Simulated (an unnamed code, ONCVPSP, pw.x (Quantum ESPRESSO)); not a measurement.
**pw.x on bcc Al: one setting changed**

Potential: optimised norm-conserving Vanderbilt (ONCV), ONCVPSP 4.0.1.1 (patched build), PBEsol; core [Ne], reference 3s2 3p1; waves: 3s: rc 1.95 bohr, ncon 4, nbas 8, qcut 2.6 1/bohr, 2 projectors, debl 1.3 Ha; 3p: rc 1.95 bohr, ncon 3, nbas 7, qcut 4.1 1/bohr, 2 projectors, debl 1.8 Ha; d scattering state at 0.43 Ha: rc 2.15 bohr, ncon 4, nbas 9, qcut 4.2 1/bohr, 2 projectors, debl 0.5 Ha; local part: polynomial inside 1.45 bohr (lpopt 4, dvloc0 0 Ha); core correction: Teter function fitted to the true core (icmod 2), fcfact 1.2.

The reference run (k-mesh 14³, cutoffs 95/380 Ry, Fermi–Dirac 0.01 Ry, mixing_beta 0.4, conv_thr 1e-9, no spin) gives -0.13 GPa at 16.575 Å³/atom, where all-electron LAPW gives 0.16 GPa. This run, with its own iteration cap, changes smearing to fermi, a wrong or extreme entry chosen on purpose.

```
&control
  calculation='scf', prefix='x', pseudo_dir='./', outdir='./tmp', tstress=.true., disk_io='none'
/
&system
  ibrav=0, nat=1, ntyp=1, ecutwfc=95, ecutrho=380, nbnd=8,
  occupations='smearing', smearing='fermi', degauss=0.01
/
&electrons
  conv_thr=1e-09, mixing_beta=0.4, electron_maxstep=70
/
ATOMIC_SPECIES
Al 1.0 Al.UPF
CELL_PARAMETERS angstrom
  -1.60619344 1.60619344 1.60619344
  1.60619344 -1.60619344 1.60619344
  1.60619344 1.60619344 -1.60619344
ATOMIC_POSITIONS crystal
Al 0.0000 0.0000 0.0000
K_POINTS automatic
14 14 14 0 0 0
```

```bash
pw.x < Al.scf.in > Al.scf.out
```

Question: How does the run end?

Answer: It stops with "set_occupations: smearing fermi unknown".

```
Error in routine  set_occupations (1):
      smearing fermi unknown
```

One of the runs behind this, made with ONCVPSP, took 4.9 s (wall time) on one thread of Arm Neoverse N1. Launch command: `oncvpsp.x < Al.dat > Al.out`. The host was shared with other jobs. The version of Quantum ESPRESSO was 7.5.
